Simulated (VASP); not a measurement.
Here is a VASP 6.6.1 calculation.

The input INCAR:

```
SYSTEM = CaSe
PREC = Accurate
ENCUT = 520
EDIFF = 1E-6
ISMEAR = 0
SIGMA = 0.03
LREAL = .False.
LASPH = .True.
NELM = 60
ALGO = Normal
ISIF = 2
LWAVE = .False.
LCHARG = .True.
LDIPOL = .True.
IDIPOL = 3
DIPOL = 0.5 0.5 0.500
GGA = PS
LVHAR = .True.
LVACPOTAV = .True.
KPAR = 4
```

KPOINTS

```
Automatic mesh
0
Gamma
  6 6 1
  0 0 0
```

File POSCAR:

```
CaSe                                    
1.0
    4.1555816600      0.0000000000      0.0000000000
    0.0000000000      4.1555816600      0.0000000000
    0.0000000000      0.0000000000     28.6922000000
  Ca              Se            
     6     6
Direct
     0.0000000000000000    0.0000000000000000    0.2467863185110760
     0.5000000000000000    0.5000000000000000    0.3453402903702809
     1.0000000000000000    0.0000000000000000    0.4490750757823900
     0.5000000000000000    0.5000000000000000    0.5509249242176100
     1.0000000000000000    0.0000000000000000    0.6546597096297191
     0.5000000000000000    0.5000000000000000    0.7532136814889240
     0.5000000000000000    0.5000000000000000    0.2420610283115423
     1.0000000000000000    0.0000000000000000    0.3468161432081756
     0.5000000000000000    0.5000000000000000    0.4484103117275945
     1.0000000000000000    0.0000000000000000    0.5515896882724056
     0.5000000000000000    0.5000000000000000    0.6531838567918243
     1.0000000000000000    0.0000000000000000    0.7579389716884577
```

Potentials or basis: VASP PAW PBE potentials, release 64 (Ca_sv, Se).

Run with:

```console
$ cat potpaw_PBE.64/Ca_sv/POTCAR potpaw_PBE.64/Se/POTCAR > POTCAR
$ mpirun -np 4 vasp_std > vasp.out
```

(1) Estimate the ionisation potential of the upper face.

(2) Predict the largest force.

(3) What does it give for the band gap on the k mesh?

Results:

(1) 4.77 eV.

(2) 0.006 eV/Å.

(3) 1.98 eV, direct.

Caveat: the PAW data sets were made with another functional, which shifts forces and pressure a little.

Run time: the VASP run behind this took 3.1 min on 4 MPI ranks of Intel Xeon Platinum 8488C (Sapphire Rapids). The host was shared with other jobs, which can slow a run.
